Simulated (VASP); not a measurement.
Wanted: the native input for a VASP 6.6.1 run.

* Task: work function
* Functional: HSE06
* Potentials or basis: VASP PAW PBE potentials, release 64 (Se, W_sv)
* Cutoff: 520 eV
* k mesh: 4 × 4 × 1
* Occupations: fermi-dirac, width 0.05 eV
* Spin: no spin polarisation
* Grid for exact exchange (PRECFOCK): Fast
* Screening parameter: 0.2 1/A
* Further INCAR settings: ALGO = Normal; EDIFF = 1e-07

WSe2, a sheet with vacuum:

```
Se W
1.0
     3.28200    0.00000    0.00000
    -1.64100    2.84230    0.00000
     0.00000    0.00000   34.31000
Se W
6 3
Direct
  0.66667 0.33333 0.26231
  0.66667 0.33333 0.35995
  0.33333 0.66667 0.45118
  0.33333 0.66667 0.54882
  0.66667 0.33333 0.64005
  0.66667 0.33333 0.73769
  0.33333 0.66667 0.31113
  0.66667 0.33333 0.50000
  0.33333 0.66667 0.68887
```

The cell was built by a generator and needn't be a form met in nature.

These files were run (other wordings do the same):

POSCAR

```
WSe2
1.0
    3.2820000000      0.0000000000      0.0000000000
   -1.6410000000      2.8422953752      0.0000000000
    0.0000000000      0.0000000000     34.3100000000
Se W
6 3
Direct
    0.6666666667      0.3333333333      0.2623141941
    0.6666666667      0.3333333333      0.3599533664
    0.3333333333      0.6666666667      0.4511804139
    0.3333333333      0.6666666667      0.5488195861
    0.6666666667      0.3333333333      0.6400466336
    0.6666666667      0.3333333333      0.7376858059
    0.3333333333      0.6666666667      0.3111337802
    0.6666666667      0.3333333333      0.5000000000
    0.3333333333      0.6666666667      0.6888662198
```

INCAR.step1

```
PREC     = Accurate       # precision mode
ENCUT    = 520            # plane-wave cutoff, eV
EDIFF    = 1E-5           # SCF threshold, eV
ISMEAR   = -1             # smearing method
SIGMA    = 0.05           # smearing width, eV
LREAL    = False          # projectors in reciprocal space
LASPH    = True           # aspherical terms in the spheres
NELM     = 100            # most SCF steps
ALGO     = Normal         # electronic algorithm
ISIF     = 2              # what is computed and relaxed
LWAVE    = True           # write WAVECAR
GGA      = PE             # functional
```

INCAR.step2

```
PREC     = Accurate       # precision mode
ENCUT    = 520            # plane-wave cutoff, eV
EDIFF    = 1E-7           # SCF threshold, eV
ISMEAR   = -1             # smearing method
SIGMA    = 0.05           # smearing width, eV
LREAL    = False          # projectors in reciprocal space
LASPH    = True           # aspherical terms in the spheres
NELM     = 100            # most SCF steps
ALGO     = Normal         # electronic algorithm
ISIF     = 2              # what is computed and relaxed
LWAVE    = False          # write WAVECAR
LCHARG   = True           # write CHGCAR
GGA      = PE             # functional
LHFCALC  = True           # exact exchange
HFSCREEN = 0.2            # screening, 1/A
PRECFOCK = Fast         
LELF     = True           # ELF
LVHAR    = True         
LVACPOTAV= True         
ISTART   = 1
```

KPOINTS

```
regular mesh
0
Gamma
  4 4 1
```

Potentials or basis: VASP PAW PBE potentials, release 64 (Se, W_sv).

Command:

```sh
$ cat potpaw_PBE.64/Se/POTCAR potpaw_PBE.64/W_sv/POTCAR > POTCAR
$ cp INCAR.step1 INCAR
$ mpirun -np 1 vasp_std > vasp.out
$ cp INCAR.step2 INCAR
$ mpirun -np 1 vasp_std > vasp.out
```

It gave:

```yaml
Largest_force: 0.448 eV/Å
Band_gap_on_the_k_mesh: 2.06 eV, indirect (least direct gap 2.86 eV)
```

Caveat: the k mesh is coarse (spacing up to 0.55 Å⁻¹), so the values aren't converged, least of all with exact exchange; the PAW data sets were made with another functional, which shifts forces and pressure a little; spin-orbit coupling is left out, which moves the levels of the heavy elements.

It took 42 min on 1 thread of AMD EPYC 9R14 (Zen 4) (shared host), peak memory 0.53 GiB.
